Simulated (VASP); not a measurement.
# GaN: single point with PBE+D3(BJ)

Slab: GaN, a slab with vacuum.

```
CELL_PARAMETERS angstrom
3.20666 0.00000 0.00000
-1.60333 2.77705 0.00000
0.00000 0.00000 28.00000
ATOMIC_POSITIONS crystal
Ga 0.33333 0.66667 0.50000
N 0.66667 0.33333 0.50000
```

The cell was built by a generator and needn't be a form met in nature.

```json
{"Program": "VASP 6.6.1", "Task": "single point", "Functional": "PBE", "Dispersion": "D3(BJ)", "Potentials or basis": "VASP PAW PBE potentials, release 64 (Ga_d, N)", "Cutoff": "520 eV", "k mesh": "12 × 12 × 1", "Occupations": "gaussian, width 0.02 eV", "Spin": "no spin polarisation", "Dipole correction": "yes", "Further INCAR settings": "ALGO = Normal; EDIFF = 1e-06; NBANDS = 16"}
```

```yaml
Band_gap_on_the_k_mesh: 2.19 eV, indirect (least direct gap 2.48 eV)
Dispersion_energy_per_atom: -0.089 eV
Ionisation_potential_of_the_upper_face: 5.30 eV
```

Levels at points of the mesh, in eV from the valence-band top:
```tsv
k point	band 6	band 7	band 8	band 9	band 10	band 11	band 12	band 13
(0.00, 0.00, 0.00)	-12.45	-2.59	-0.30	-0.30	2.19	4.77	5.13	5.40
(0.50, 0.00, 0.00)	-11.27	-6.09	-2.09	-0.34	4.76	5.26	8.27	9.25
```

Wall time 110 s on 1 thread of Intel(R) Xeon(R) Platinum 8488C (Sapphire Rapids), with other jobs on the host, peak memory 0.36 GiB.
